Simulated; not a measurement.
All cells below were computed with r2SCAN (plane-wave PAW, no spin polarisation, atoms fixed as given).

Task: Which of them gave these results: no gap, pressure -1.9 GPa, largest force 0.12 eV/Å, largest positive Bader charge +0.59 e?
A.
CdGeTe4Cl2 (500 eV, 6×6×6 mesh on the cell that ran, as a rule the primitive one, gaussian 0.2024 eV)
```
Cl Cd Ge Te
1.0
    -4.21076    4.21076    3.55522
     4.21076   -4.21076    3.55522
     4.21076    4.21076   -3.55522
Cl Cd Ge Te
2 1 1 4
Cartesian
  0.0000 4.2108 0.0000
  4.2108 0.0000 0.0000
  0.0000 0.0000 3.5552
  0.0000 0.0000 0.0000
  1.4733 1.4733 5.5090
  1.4733 -1.4733 1.6014
  2.7375 2.7375 1.9538
  -1.4733 1.4733 1.6014
```
B.
Sr2AlPt2 (500 eV, 6×6×6 mesh on the cell that ran, as a rule the primitive one, fermi-dirac 0.0595 eV)
```cif
data_structure
_symmetry_space_group_name_H-M 'Fdd2'
_symmetry_Int_Tables_number 43
_cell_length_a 10.5314
_cell_length_b 15.7572
_cell_length_c 6.1115
_cell_angle_alpha 90.000
_cell_angle_beta 90.000
_cell_angle_gamma 90.000
_cell_volume 1014.18
loop_
_atom_site_label
_atom_site_type_symbol
_atom_site_symmetry_multiplicity
_atom_site_Wyckoff_symbol
_atom_site_fract_x
_atom_site_fract_y
_atom_site_fract_z
_atom_site_occupancy
Sr1 Sr 16 b 0.16761 0.45064 0.97665 1
Pt1 Pt 16 b 0.66129 0.37771 0.97000 1
Al1 Al 8 a 0.00000 0.00000 0.00000 1
```
C.
GePd3 (500 eV, 6×6×6 mesh on the cell that ran, as a rule the primitive one, fermi-dirac 0.0132 eV)
```
Pd Ge
1.0
     5.37987    0.00000    0.00000
     0.00000    4.35417    0.00000
     0.00000    0.00000    4.74133
Pd Ge
6 2
Direct
  0.00000 0.50000 0.67000
  0.50000 0.00000 0.33000
  0.25000 0.00000 0.83300
  0.75000 0.00000 0.83300
  0.75000 0.50000 0.16700
  0.25000 0.50000 0.16700
  0.00000 0.00000 0.33000
  0.50000 0.50000 0.67000
```

Result: A. The others gave Sr2AlPt2: no gap, -3.8 GPa; GePd3: no gap, 12.9 GPa.

Origins: Sr2AlPt2, a known structure type with other elements, at an estimated volume; CdGeTe4Cl2, a known structure type with other elements, at an estimated volume; GePd3, a known structure type with other elements, at an estimated volume. Caveats for one or more cells: many states at the Fermi level without spin polarisation, so a magnetic state may lie lower; wide smearing.

Run times: 3 timed runs behind this (inputs of 8 to 10 atoms) needed 2.4 to 6.3 min of wall time each, on one thread of Arm Neoverse V2 or Intel Xeon Platinum 8259CL (Skylake/Cascade Lake). Launch command: `dft run input.yaml --threads 1 --pin off --max-ram 2560MiB --backend cpu --events-out ev --progress --plain --runs-dir out`. The hosts were shared, so the times are rough. The program was a development build.
